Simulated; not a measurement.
Theory: DFT PBE, scalar-relativistic, plane waves, PAW. All cells share a 420 eV cutoff and Γ-centred k meshes spaced at most about 0.3 Å⁻¹ (about 0.25 or finer for metals, 2π included). No spin polarisation.

Each guess is relaxed in cell and atoms at zero pressure, on a coarse mesh first where it starts far from rest and then on a converged one. The steps can't lower the symmetry of the start, but it can rise. Energies are static (0 K, no zero-point motion).

Two unrelaxed guesses for Sc4AlAs:

A.

Space group P4/mmm (No. 123). a = 4.018 Å, b = 4.018 Å, c = 5.682 Å, α = 90.00°, β = 90.00°, γ = 90.00°
| atom | site | symmetry | x | y | z |
| --- | --- | --- | --- | --- | --- |
| Sc | 4i | 2mm. | 0.5000 | 0.0000 | 0.7266 |
| Al | 1a | 4/mmm | 0.0000 | 0.0000 | 0.0000 |
| As | 1d | 4/mmm | 0.5000 | 0.5000 | 0.5000 |

B.

Space group P4/mmm (No. 123). a = 5.860 Å, b = 5.860 Å, c = 3.821 Å, α = 90.00°, β = 90.00°, γ = 90.00°
```csv
atom,site,symmetry,x,y,z
Sc,4n,m2m.,0.7952,0.5000,0.0000
Al,1a,4/mmm,0.0000,0.0000,0.0000
As,1c,4/mmm,0.5000,0.5000,0.0000
```

Question: Which guess leads to the lower structure, and by how much?

Answer: A ends lower, by 1.10 eV/atom. A: P4/mmm at 15.3 Å³/atom → P4/mmm at 23.2 Å³/atom; B: P4/mmm at 21.9 Å³/atom → P4/mmm at 30.2 Å³/atom. Counting Al or Sc atoms around As (for each partner element, those within 1.25 times its shortest distance or 1.15 times the sum of covalent radii, where it is the nearest in units of that sum or under 1.3), the end of A has As 8 and the end of B has As 4. End of A. Conventional cell: a = 4.634 Å, c = 6.495 Å. Around Sc lie 2 Al at 2.83 Å, 2 As at 2.83 Å and 6 Sc at 3.25–3.28 Å; Al has 8 Sc at 2.83 Å; As has 8 Sc at 2.83 Å. End of B. Conventional cell: a = 7.899 Å, c = 2.904 Å. Sc is surrounded by 1 As at 2.53 Å, 3 Sc at 2.85–2.90 Å and 2 Sc at 3.57 Å; Al is surrounded by 2 Al at 2.90 Å; As has 4 Sc at 2.53 Å and 2 As at 2.90 Å.

Ends held by symmetry can be saddle points.
